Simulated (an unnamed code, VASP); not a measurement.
TiO, level by level in two programs

```xyz
2
Lattice="3.0094 0.0000 0.0000 -1.5047 2.6062 0.0000 0.0000 0.0000 2.9371" Properties=species:S:1:pos:R:3 pbc="T T T"
Ti    0.0000    0.0000    0.0000
O     1.5047    0.8687    1.4685
```

The cell comes from a database or a generator and needn't be the stable form of this composition.

Single points on this cell with VASP 6.6.1 and the unnamed code. Each row is one pair of runs. Alike in all rows: k mesh: 7 × 7 × 6; smearing: gaussian, width 0.05 eV; VASP's potentials, cutoff: VASP PAW PBE potentials, release 64 (Ti_sv, O), 520 eV; the unnamed code's potentials, cutoff: unnamed-code PAW, 420 eV.

```tsv
level	spin	gap on the k mesh at the Fermi level (eV), VASP	gap on the k mesh at the Fermi level (eV), the unnamed code	net moment per atom (μB), VASP	net moment per atom (μB), the unnamed code
PBEsol	collinear, ferromagnetic start	none	none	0.00	0.00
PBEsol	collinear, zero start	none	none	0.00	0.00
PBEsol	off	none	none	-	-
PBEsol+U (Ti d U = 4 eV)	collinear, random start	none	?	0.00	?
PBEsol+U (Ti d U = 4 eV)	non-collinear, random start	none	none	0.00	1.00
```

Question: Fill in what the unnamed code gave in row 4.

Answer: gap on the k mesh at the Fermi level (eV): none; net moment per atom (μB): 1.00.

A gap of «none» marks a metal or a gap that the smearing closes.

In some rows the two programs ended in different magnetic states.

Caveats: semilocal functionals often make such compounds metallic where correlation or magnetic order opens a gap, which also shifts bond lengths (some rows); the starting moments weren't kept (unnamed code); the magnetic or orbital state may not be the lowest (unnamed code).

Wall times: PBEsol single point in the unnamed code (3 runs), 0.74 to 2.8 s each on 2 threads; PBEsol+U single point in the unnamed code (2 runs), 49 to 58 s each on 2 threads. They ran on Arm Neoverse V1 or Intel Xeon 6975P-C (Granite Rapids). Each time covers all that its run computed. The hosts were shared, so the times are rough. The unnamed code was a development build.
